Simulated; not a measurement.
The calculation used DFT PBE, scalar-relativistic, plane waves, PAW. All cells share a 420 eV cutoff and Γ-centred k meshes spaced about 0.3 Å⁻¹ or finer (0.25 for metals, 2π included). No spin polarisation in the final relaxations.

All energies are static (0 K, no zero-point motion). All come from trial cells, and lower structures may exist.

Problem. These unrelaxed guesses for Ge₅Pt are each relaxed within their symmetry. Order them by the energy at which they end, lowest first.
A.

```cif
data_structure
_symmetry_space_group_name_H-M 'C2/m'
_symmetry_Int_Tables_number 12
_cell_length_a 6.4192
_cell_length_b 5.7386
_cell_length_c 6.8178
_cell_angle_alpha 90.000
_cell_angle_beta 105.816
_cell_angle_gamma 90.000
_cell_volume 241.64
loop_
_atom_site_label
_atom_site_type_symbol
_atom_site_symmetry_multiplicity
_atom_site_Wyckoff_symbol
_atom_site_fract_x
_atom_site_fract_y
_atom_site_fract_z
_atom_site_occupancy
Ge1 Ge 8 j 0.05705 0.82277 0.70554 1
Ge2 Ge 2 a 0.00000 0.00000 0.00000 1
Pt1 Pt 2 d 0.00000 0.50000 0.50000 1
```

B.

```cif
data_structure
_symmetry_space_group_name_H-M 'P-3m1'
_symmetry_Int_Tables_number 164
_cell_length_a 4.0500
_cell_length_b 4.0500
_cell_length_c 17.0000
_cell_angle_alpha 90.000
_cell_angle_beta 90.000
_cell_angle_gamma 120.000
_cell_volume 241.48
loop_
_atom_site_label
_atom_site_type_symbol
_atom_site_symmetry_multiplicity
_atom_site_Wyckoff_symbol
_atom_site_fract_x
_atom_site_fract_y
_atom_site_fract_z
_atom_site_occupancy
Ge1 Ge 2 d 0.66667 0.33333 0.97650 1
Ge2 Ge 2 d 0.66667 0.33333 0.83240 1
Ge3 Ge 2 c 0.00000 0.00000 0.21470 1
Ge4 Ge 2 c 0.00000 0.00000 0.35880 1
Ge5 Ge 2 d 0.66667 0.33333 0.54710 1
Pt1 Pt 2 d 0.66667 0.33333 0.40590 1
```

Solution. B (ends in P-3m1, 0 meV/atom), A (ends in C2/m, 104 meV/atom).

These runs have no spin–orbit coupling, which can matter for Pt. With atoms moved at random, P-3m1 came back. Without a clear test, and held by symmetry: C2/m. Some types were kept out of the candidates beforehand, so the set may lack a known form.

Cost: 4 of the runs behind this (PBE cell relaxation; inputs of 6 to 12 atoms) needed 51 s to 10 min of wall time each, on one thread of Arm Neoverse V2. Launch command: `dft run input.yaml --threads 1 --pin off --max-ram 2560MiB --backend cpu --events-out ev --progress --plain --runs-dir out`. The hosts were shared, so the times are rough. The program was a development build.
